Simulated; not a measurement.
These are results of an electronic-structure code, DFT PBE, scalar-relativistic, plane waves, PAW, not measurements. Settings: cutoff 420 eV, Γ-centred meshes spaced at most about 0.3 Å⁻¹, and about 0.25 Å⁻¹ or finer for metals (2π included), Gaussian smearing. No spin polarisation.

Temperature and zero-point effects are left out.

Question: Which of these relaxed structures of MgCd₂Te₃ is the lowest in energy?
A.

```xyz
6
Lattice="4.6589 0.0000 0.0000 -2.3295 4.0347 0.0000 0.0000 0.0000 11.3788" Properties=species:S:1:pos:R:3 pbc="T T T"
Mg    0.0000    2.6898    7.6055
Cd    0.0000    0.0000   11.3529
Cd    2.3295    1.3449    3.8079
Te    0.0000    0.0000    8.4844
Te    0.0000    2.6898    4.7838
Te    2.3295    1.3449    0.9468
```

B.

```xyz
12
Lattice="4.3034 0.0000 0.0000 -2.1517 3.7269 0.0000 0.0000 0.0000 21.1730" Properties=species:S:1:pos:R:3 pbc="T T T"
Mg    0.0000    0.0000    1.7124
Mg    0.0000    0.0000   19.4606
Cd    0.0000    0.0000    8.7853
Cd    0.0000    0.0000   15.9798
Cd    0.0000    0.0000    5.1933
Cd    0.0000    0.0000   12.3878
Te    0.0000    2.4846    0.0000
Te    0.0000    2.4846    6.9898
Te    0.0000    2.4846   14.1832
Te    2.1517    1.2423    3.3928
Te    2.1517    1.2423   10.5865
Te    2.1517    1.2423   17.7803
```

Answer: A. The other, B, lies 155 meV/atom higher. Forms: A P3m1; B P-6m2. Counting Te atoms around Cd and Mg (those within 1.25 times the shortest such distance or 1.15 times the sum of covalent radii, 1.27 where that leaves under three): A has Mg 4, Cd 4; B has Mg 6, Cd 6. Both come from invented guesses. Shaken at random and relaxed again, A came back.

Spin–orbit coupling, which can matter for Te, is left out. Cells without such a test can be saddle points. Some candidate types were left out of the draw beforehand, so a known form may be missing.
